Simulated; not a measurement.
## An O vacancy in monoclinic HfO2, 95 atoms, charge +2 (first site at 0.464, 0.419, 0.580 in fractions of the cell)

All numbers come from an electronic-structure code (PAW, plane waves, no spin–orbit coupling) at the single k point (¼, ¼, ¼) without its symmetry partners. The atoms were relaxed with PBEsol in a fixed cell; other functionals are single points on those atoms unless said otherwise. The valence top and gap of the host come from its small cell on a dense mesh, with the band extrema sought between the mesh points, lined up by the mean potential, PBEsol gap 3.97 eV, HSE06 gap 5.67 eV, r²SCAN gap 4.58 eV. The charge correction uses an assumed dielectric constant of 18.

Cell: a = 10.192 Å, b = 10.353 Å, c = 10.541 Å, α = 90.00°, β = 99.61°, γ = 90.00°.

Nearest atoms after relaxation, from the placed atom (for vacancies from the middle of the vacant sites): O at 2.17 Å, Hf at 2.27 Å, Hf at 2.28 Å, Hf at 2.30 Å, O at 2.41 Å, O at 2.52 Å, O at 2.68 Å, O at 2.69 Å.

Chemical potentials μ are those of reference phases of the elements at zero temperature by the same functional (the usual solids, diamond for C, grey Sn, and the molecules H2, N2, O2, F2, Cl2, Br2 and S8).

| functional | E(defect) − E(host) − Σ nμ + q·E_VBM (eV) | monopole (eV) | alignment (eV) | formation energy at E_F = VBM (eV) | moment (μB) | wall time, shared host |
| --- | --- | --- | --- | --- | --- | --- |
| PBEsol | 0.68 | 0.44 | -0.17 | 0.95 | 0 (no spin) | 12 s on NVIDIA GB300 (relaxation) |

Task: Estimate the formation energy and moment that HSE06 gives on these atoms.

Result: -1.12 eV at E_F = VBM (-1.41 eV before the monopole term 0.44 eV and the alignment -0.15 eV), moment 0 (no spin). r²SCAN gives 0.67 eV.

HSE06 one-electron levels near the gap (the ten most localised at most), from the host's valence top, not corrected for the charge's images:

```tsv
level (eV)	spin	filling	atoms sharing it	element of the atom with most weight
-0.17	both	2.00	17.6	O
-0.07	both	2.00	19.6	O
5.05	both	0.00	10.1	Hf
5.90	both	0.00	43.8	spread
```

r²SCAN one-electron levels near the gap (the ten most localised at most), from the host's valence top, not corrected for the charge's images:

| level (eV) | spin | filling | atoms sharing it | element of the atom with most weight |
| --- | --- | --- | --- | --- |
| -0.29 | both | 2.00 | 33.7 | spread |
| -0.16 | both | 2.00 | 17.7 | O |
| -0.07 | both | 2.00 | 19.8 | O |
| 3.99 | both | 0.00 | 9.9 | Hf |
| 4.79 | both | 0.00 | 45.3 | spread |

All elements are taken at their own reference at once; growth conditions shift these energies, within the limits that competing phases set.

One k point and a cell of this size can leave errors of several tenths of an eV in such numbers.
